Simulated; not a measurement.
# CrN (P-6m2): a series of runs

One crystal, CrN, is run at these levels: r2SCAN+U; tasks: single point.

All numbers are computed with an electronic-structure code; they aren't measurements. Logs are shortened: lines on timing, memory, paths and dates and some standing lists are left out, and cuts for length are marked.

## 1. The structure

It takes space group P-6m2 (No. 187, hexagonal). Conventional cell: a = 2.896 Å, b = 2.896 Å, c = 2.827 Å, α = 90.00°, β = 90.00°, γ = 120.00°. Cr (site symmetry -6m2) is surrounded by 6 N at 2.19 Å. N (site symmetry -6m2) has 6 Cr at 2.19 Å as nearest neighbours.

The cell comes from a database or a generator and needn't be the stable form of this composition.

## 2. Single point, r2SCAN+U, collinear spin, ferromagnetic start

input.yaml reads:

```yaml
crystal:
  lattice:
    - [2.89624747, 0.0, 0.0]
    - [-1.44812373, 2.50822388, 0.0]
    - [0.0, 0.0, 2.82659404]
  atoms:
    - { symbol: Cr, position: [0.0, 0.0, 0.0], spin: 3.0 }
    - { symbol: "N", position: [0.6666666667, 0.3333333333, 0.5] }
hamiltonian:
  xc: r2scan
  pseudopotentials: { kind: paw }
  hubbard: { sites: [{ species: Cr, l: d, u_eff: 2.0 }] }
magnetization:
  spin_polarized: true
kpoints:
  mp_grid: { grid: [7, 7, 7] }
scf:
  occupations: { method: gaussian, width: 0.05 }
output:
  forces: true
  stress: true
  eigenvalues: true
```

Potentials or basis: built-in PAW.

Started as:

```
> dft run input.yaml --threads 2 --pin off --max-ram 5632MiB --backend cpu --events-out ev --progress --plain --runs-dir out
```

Output:

```text
Warning: RAYON_NUM_THREADS=2 ignored (pool sized by the plan → 2); use --threads N
Cr: projections on atomic orbitals take those of the free atom [Ne] 3s2 3p6 3d5 4s1, of charge +0.00 (hamiltonian.pseudopotentials.projection_atoms); the dataset's partial waves leave at most 7.0e-7 of an orbital's norm unspanned inside its sphere
N: projections on atomic orbitals take those of the free atom [He] 2s2 2p3, of charge +0.00 (hamiltonian.pseudopotentials.projection_atoms); the dataset's partial waves leave at most 9.3e-9 of an orbital's norm unspanned inside its sphere
Engine: dft, aarch64-unknown-linux-gnu
Pseudopotentials: kind: paw
Pseudopotential: Cr, paw, valence charge 14, recommended cutoff 500 eV (meta_gga), Cr.paw
Pseudopotential: N, paw, valence charge 5, recommended cutoff 500 eV (meta_gga), N.paw
Functional definition: r2SCAN
  parameter k0 = 0.174
  parameter k1 = 0.065
  parameter a1 = 4.9479
  exchange = r2scan_x(k0 = k0, k1 = k1, a1 = a1)
  correlation = r2scan_c
Crystal: 2 atoms, lattice volume = 20.534 Å³
Basis set: ecut = 500 eV, 527 PW (Γ), exchange–correlation on 96×96×96 points (64 copies of the dense FFT grid, shifted against one another)
Bands: 15, of which v1, the nominal top of the filled ones, is band 10 counted from 1 (9 counted from 0)
Symmetry: 12 space group operations
Space group: P-6m2 (ITA 187), of the structure as read, at distance tolerance 2.7e-5 Å
Magnetic group: BNS 187.209 (UNI 1439), of the structure as read, at distance tolerance 2.7e-5 Å
k-points: 32 of 343 (time reversal used)
Non-local potential: Cr, projectors of the file, l = 0: 3, l = 1: 2, l = 2: 3, l = 3: 1
Non-local potential: N, projectors of the file, l = 0: 2, l = 1: 2, l = 2: 1
PAW form: soft (Blöchl's): semilocal exchange-correlation on the pseudo side does not see the compensation charge
PAW frozen core: Cr, regenerated for the run's functional (the file was generated under x = pbe(κ = 0.804, μ = 0.2195149727645171), c = pbe(β = 0.06672455060314922))
PAW frozen core: N, regenerated for the run's functional (the file was generated under x = pbe(κ = 0.804, μ = 0.2195149727645171), c = pbe(β = 0.06672455060314922))
PAW one-centre angular grid: Cr, 590 points (default); XC on 160 Gauss nodes
PAW one-centre angular grid: N, 302 points (default); XC on 160 Gauss nodes
Initial density: superposition of atomic densities (chi_scale 0.1, normalization cell, long waves kept (reshape's long-wave potential 0.00 eV rms))
Starting moments: Σ|m| = 3 μB on 1 of 2 sites
Initial wavefunctions: pseudopotential atomic-orbital guess
Functional: x = r2scan, c = r2scan; τ floored in thin density (d = 2e-4 eV/Å³)
SCF iter   1: F=—  HF=-3766.184093 eV  |F-HF|=—  |Δ(HF+E_count)|=         —  Δρ=7.33e-2 (↑6.92e-2 ↓7.33e-2)  dr2=4.20e0  dr2_τ=9.83e-2  dr2_m=1.98e-1  M=2.991 μB ∫|m|=3.357 μB  β_m=1.00  ethr=3.10e-3  ⟨swp⟩=3.9  Hψ=4052  notcnv=0
preconditioner: auto → none  [metal: Δε(μ)=0.026 eV  Ē_g=11.814 eV  σ=0.050 eV  W_gap=0.29  n_scr=8 (ndim 8)  ℏωp=27.2 eV  f_vac=0.000  D(μ)=2.04/eV (n_scr^D=20)  sad-step TF]
SCF iter   2: F=—  HF=-3766.389424 eV  |F-HF|=—  |Δ(HF+E_count)|=   2.05e-1  Δρ=4.04e-2 (↑2.32e-2 ↓4.04e-2)  dr2=5.81e-1  dr2_τ=1.55e-2  dr2_m=8.04e-2  M=3.000 μB ∫|m|=3.695 μB  β_m=1.00  ethr=3.10e-3  ⟨swp⟩=2.1  Hψ=2227  notcnv=0  defer=50  κ⁻¹=1.0e0(r=1)
SCF iter   3: F=—  HF=-3766.426433 eV  |F-HF|=—  |Δ(HF+E_count)|=   3.70e-2  Δρ=2.29e-2 (↑2.29e-2 ↓1.54e-2)  dr2=7.22e-2  dr2_τ=6.66e-3  dr2_m=2.89e-2  M=3.000 μB ∫|m|=3.895 μB  β_m=1.00  ethr=3.06e-3  ⟨swp⟩=2.0  Hψ=1429  notcnv=0  defer=51  κ⁻¹=7.0e-3(r=2)
SCF iter   4: F=—  HF=-3766.500552 eV  |F-HF|=—  |Δ(HF+E_count)|=   7.41e-2  Δρ=7.28e-3 (↑7.28e-3 ↓6.05e-3)  dr2=2.83e-2  dr2_τ=5.75e-4  dr2_m=1.59e-3  M=3.000 μB ∫|m|=3.930 μB  β_m=0.30  ethr=3.80e-4  ⟨swp⟩=2.9  Hψ=1881  notcnv=0  defer=52  κ⁻¹=7.4e-4(r=3)
SCF iter   5: F=—  HF=-3766.577616 eV  |F-HF|=—  |Δ(HF+E_count)|=   7.71e-2  Δρ=4.32e-3 (↑3.62e-3 ↓4.32e-3)  dr2=4.54e-3  dr2_τ=1.14e-4  dr2_m=1.50e-3  M=3.000 μB ∫|m|=3.954 μB  β_m=1.00  ethr=1.49e-4  ⟨swp⟩=2.2  Hψ=1417  notcnv=0  defer=52  κ⁻¹=3.9e-5(r=4)
SCF iter   6: F=—  HF=-3766.615965 eV  |F-HF|=—  |Δ(HF+E_count)|=   3.83e-2  Δρ=2.76e-3 (↑2.12e-3 ↓2.76e-3)  dr2=1.29e-3  dr2_τ=6.23e-5  dr2_m=5.38e-4  M=3.000 μB ∫|m|=3.982 μB  β_m=1.00  ethr=2.39e-5  ⟨swp⟩=2.1  Hψ=1713  notcnv=0  defer=52  κ⁻¹=1.1e-6(r=5)
[... 13 lines left out ...]
this state was not tested for a lower state beside it, because the mixer in use, unlike msr1, does not test its closes by its own steps (another_mixer; see scf.mixing.algorithm and scf.lower_state_search)
SCF converged after 16 iterations
Magnetization: 3.0000 μB (11.0000 up, 8.0000 down)
Absolute magnetization: 4.0220 μB (∫|ρ↑−ρ↓|, with the PAW one-centre terms)
Spin contamination: 0.2682 ħ² per cell (⟨S²⟩ above its minimum at these occupations)
Per-site moments (μB) at R_I (Å): [(2.9705595887723364, 0.9031293122329261), (-0.49196303422452375, 0.9031293122329261)]
Free energy (F): -3766.664392 eV
Harris-Foulkes:  -3766.664392 eV  (|F-HF|=7.08e-8)
Internal energy: -3766.663440 eV  (E = F + TS)
E sigma→0 (E₀):  -3766.663916 eV
Entropy (-TS):   -0.000952 eV (-0.476 meV/atom)
Fermi energy:    14.089325 eV
--- Per-component energies (eV) ---
  E_band       = -207.955596
  E_kinetic    = 469.275896
  E_local      = -1557.442988  (includes V_loc(G=0)·N_el)
  E_nonlocal   = 128.755027
  E_hartree    = 644.148789
  E_xc         = -195.322867
  E_vxc        = -281.615236  (∫ρ·V_xc dr)
  E_hubbard    = 1.124964  (on-site DFT+U / exact-exchange correction)
  E_vhub       = -2.325210  (the Hubbard potential's part of the band-sum identity)
  E_paw        = -1334.302140  (= ΣΔE_a)
  E_vpaw       = -270.209728  (= ΣTr[D̂ρ^β])
  E_aug_tail   = 0.000251  (compensation charges beyond the density's cutoff)
  E_vtau       = 17.304912  (kinetic-family band-sum trace: ∫τ·v_τ [+ j·A + Jᵃ·Aᵃ] dr)
  E_ewald      = -1922.598480
  E_core_change = -0.301892  (= ΣΔE_core)
  E_smearing   = -0.000952  (= −TS)
  E_closure    = -0.000000  (closes the sum)
  Σ components = -3766.664392   (vs F -3766.664392, Δ=0.00e0)
--- Forces (eV/Å), atoms counted from 1 ---
  atom   1  Cr    -0.00000000     0.00000000     0.00000000
  atom   2  N     -0.00000000     0.00000000     0.00000000
  max |Σ_I F_I| component: 4.81e-16 eV/Å
--- Stress (GPa, compression-positive) ---
       -3.090528      -0.000000       0.000000
       -0.000000      -3.090528       0.000000
        0.000000       0.000000     -27.071854
  P = ⅓ Tr σ = -11.0843 GPa (-110.843 kbar)
--- Band table (eV; the first three rows and the last of 64) ---
  k-point 0 ↑: bands = ["-62.1540", "-32.2350", "-32.2350", "-32.2000", "-2.5948", "9.0233", "9.8011", "9.8011", "12.8371", "13.6124", "13.6124", "15.8954", "15.8954", "18.1705", "28.6179"]
  k-point 1 ↑: bands = ["-62.1514", "-32.2362", "-32.2321", "-32.2321", "-2.3254", "8.6892", "9.9538", "9.9538", "12.3378", "13.1721", "13.1721", "16.0663", "16.0663", "19.0326", "28.7426"]
  k-point 2 ↑: bands = ["-62.1484", "-32.3157", "-32.2255", "-32.2255", "-1.6331", "7.4296", "10.3651", "10.3651", "12.2526", "12.3609", "12.3609", "16.1753", "16.1753", "20.6411", "27.2694"]
  k-point 31 ↓: bands = ["-57.6992", "-28.2020", "-27.8230", "-27.7628", "-0.7365", "8.6353", "8.8704", "10.3243", "16.6664", "18.3090", "19.3582", "19.6277", "19.9990", "23.5659", "26.3448"]
Occupation matrices written to <dir>
```

occupation_matrices:

```text
# The occupation matrices of the corrected shells as a run of the program 0.0.0 ended. An entry of
# hamiltonian.hubbard.sites starts from them by `starting_ns: <path of this file>`, where that key's refused
# combinations let it.
# Free energy -3766.664392 eV.
# projection_atom_Cr: [Ne] 3s2 3p6 3d5 4s1
[... 24 lines left out ...]
    matrix:
      - [0.06501647135294247, 1.0842021724855044e-19, 4.9873299934333204e-18, -2.710505431213761e-18, -7.37257477290143e-18]
      - [3.2526065174565133e-19, 0.16671425672646983, 1.214306433183765e-17, 2.168404344971009e-19, 9.540979117872439e-18]
      - [4.9873299934333204e-18, 1.1709383462843448e-17, 0.16671425672646978, -8.673617379884035e-18, -4.336808689942018e-19]
      - [-2.2768245622195593e-18, 2.168404344971009e-19, -8.890457814381136e-18, 0.08027043735018337, -4.336808689942018e-19]
      - [-7.047314121155779e-18, 9.540979117872439e-18, -4.336808689942018e-19, -4.336808689942018e-19, 0.08027043735018335]
```

Run time: 6.4 s. Hardware: 2 threads of Arm Neoverse V1, shared host; peak memory 0.37 GiB.

Results:

- Free energy: -3766.6644 eV
- Pressure: -11.1 GPa
- Band gap on the k mesh: none (metal or under the smearing width)
- Net moment: 3.00 μB per cell
- Absolute moment: 4.02 μB per cell
- Site moments: Cr +2.97; N -0.49 μB

Eigenvalues of the final occupation matrices:
```csv
site,spin,trace,eigenvalues
site 1,1,4.02,0.59 0.59 0.92 0.92 0.98
site 1,2,0.56,0.07 0.08 0.08 0.17 0.17
```

Caveat: the magnetic or orbital state may not be the lowest; a cell with one magnetic atom can't hold antiferromagnetic order, which such compounds often take; the PAW data sets come from PBE, with cores solved anew for the run's functional, which leaves a small shift of forces and pressure. The state reached can hang on the start; a lower one may exist.

## 3. Single point, r2SCAN+U, collinear spin, ferromagnetic start

Edit input.yaml of step 2 so:

```diff
@@ -14,2 +14,4 @@
   spin_polarized: true
+  initial_magnetization: 3.0
+  spin_locking: { lock_magnetization: hard }
 kpoints:
@@ -22 +24,5 @@
   eigenvalues: true
+  write_density: true
+  write_potential: true
+  elf: true
+  volumetric_format: npy
```

Potentials or basis: built-in PAW.

Started as:

```
> dft run input.yaml --threads 2 --pin off --max-ram 5632MiB --backend cpu --events-out ev --progress --plain --runs-dir out
```

Wall time 5.7 s (2 threads of Arm Neoverse V1, shared host); peak memory 0.37 GiB.

The run converged. Its results:

| Property | Result |
| --- | --- |
| Free energy | -3766.6644 eV |
| Pressure | -11.1 GPa |
| Net moment | 3.00 μB per cell |
| Absolute moment | 4.02 μB per cell |
| Site moments | Cr +2.97; N -0.49 μB |

Stress tensor (GPa, compression positive):
```
 -3.09   0.00   0.00
  0.00  -3.09   0.00
  0.00   0.00 -27.07
```

Eigenvalues of the final occupation matrices:
| site | spin | trace | eigenvalues |
| --- | --- | --- | --- |
| site 1 | 1 | 4.02 | 0.59 0.59 0.92 0.92 0.98 |
| site 1 | 2 | 0.56 | 0.07 0.08 0.08 0.17 0.17 |

Caveat: the magnetic or orbital state may not be the lowest; the total moment is fixed, so each spin has its own Fermi level; a cell with one magnetic atom can't hold antiferromagnetic order, which such compounds often take; the PAW data sets come from PBE, with cores solved anew for the run's functional, which leaves a small shift of forces and pressure; the thresholds are loose for stress. The state reached can hang on the start; a lower one may exist.
